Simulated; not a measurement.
# YOs2: the cost of one run

Program: an electronic-structure code. Level of theory: DFT PBE, scalar-relativistic, plane waves, PAW. These are calculated values, not measurements.

## (1) The structure to begin with

It takes space group P6_3/mmc (No. 194, hexagonal). The conventional cell has a = 5.278 Å, b = 5.278 Å, c = 8.931 Å, α = 90.00°, β = 90.00°, γ = 120.00°. Y (site symmetry 3m) has 12 Os at 3.10 to 3.18 Å and 4 Y at 3.26 to 3.29 Å as nearest neighbours. Os (site symmetry mm2) has 6 Os at 2.57 to 2.73 Å as nearest neighbours. Os (site symmetry -3m) has 6 Os at 2.73 Å and 6 Y at 3.10 Å as nearest neighbours.

Coordinates:

```
CELL_PARAMETERS angstrom
5.27753 0.00000 0.00000
-2.63876 4.57048 0.00000
0.00000 0.00000 8.93129
ATOMIC_POSITIONS crystal
Y 0.33333 0.66667 0.43435
Y 0.66667 0.33333 0.56565
Y 0.66667 0.33333 0.93435
Y 0.33333 0.66667 0.06565
Os 0.17121 0.34242 0.75000
Os 0.17121 0.82879 0.75000
Os 0.34242 0.17121 0.25000
Os 0.82879 0.65758 0.25000
Os 0.65758 0.82879 0.75000
Os 0.00000 0.00000 0.00000
Os 0.82879 0.17121 0.25000
Os 0.00000 0.00000 0.50000
```

The structure comes from the Materials Project (structure only).

## (2) Reference: the cell as listed

The input, input.yaml:

```yaml
crystal:
  lattice:
    - [5.2775299835, 0.0, 0.0]
    - [-2.6387649918, 4.570475035, 0.0]
    - [0.0, 0.0, 8.9312915]
  atoms:
    - { symbol: "Y", position: [0.33333333, 0.66666667, 0.43434908] }
    - { symbol: "Y", position: [0.66666667, 0.33333333, 0.56565092] }
    - { symbol: "Y", position: [0.66666667, 0.33333333, 0.93434908] }
    - { symbol: "Y", position: [0.33333333, 0.66666667, 0.06565092] }
    - { symbol: Os, position: [0.17121049, 0.34242098, 0.75] }
    - { symbol: Os, position: [0.17121049, 0.82878951, 0.75] }
    - { symbol: Os, position: [0.34242098, 0.17121049, 0.25] }
    - { symbol: Os, position: [0.82878951, 0.65757902, 0.25] }
    - { symbol: Os, position: [0.65757902, 0.82878951, 0.75] }
    - { symbol: Os, position: [0.0, 0.0, 0.0] }
    - { symbol: Os, position: [0.82878951, 0.17121049, 0.25] }
    - { symbol: Os, position: [0.0, 0.0, 0.5] }
basis:
  ecutwfc: 420
kpoints:
  mp_grid: { grid: [9, 9, 4] }
hamiltonian:
  xc: pbe
scf:
  occupations: { method: gaussian, width: 0.1 }
output:
  forces: true
  stress: true
  eigenvalues: true
  populations: true
  write_density: true
  write_potential: true
  elf: true
  volumetric_format: npy
```

Run with:

```
$ dft run input.yaml --threads 2 --pin off --max-ram 3584MiB --backend cpu --events-out ev --progress --plain --runs-dir out
```

What time and memory should one allow on 2 threads of Arm Neoverse V2, shared host?

About 34 s, with a peak of 0.95 GiB.
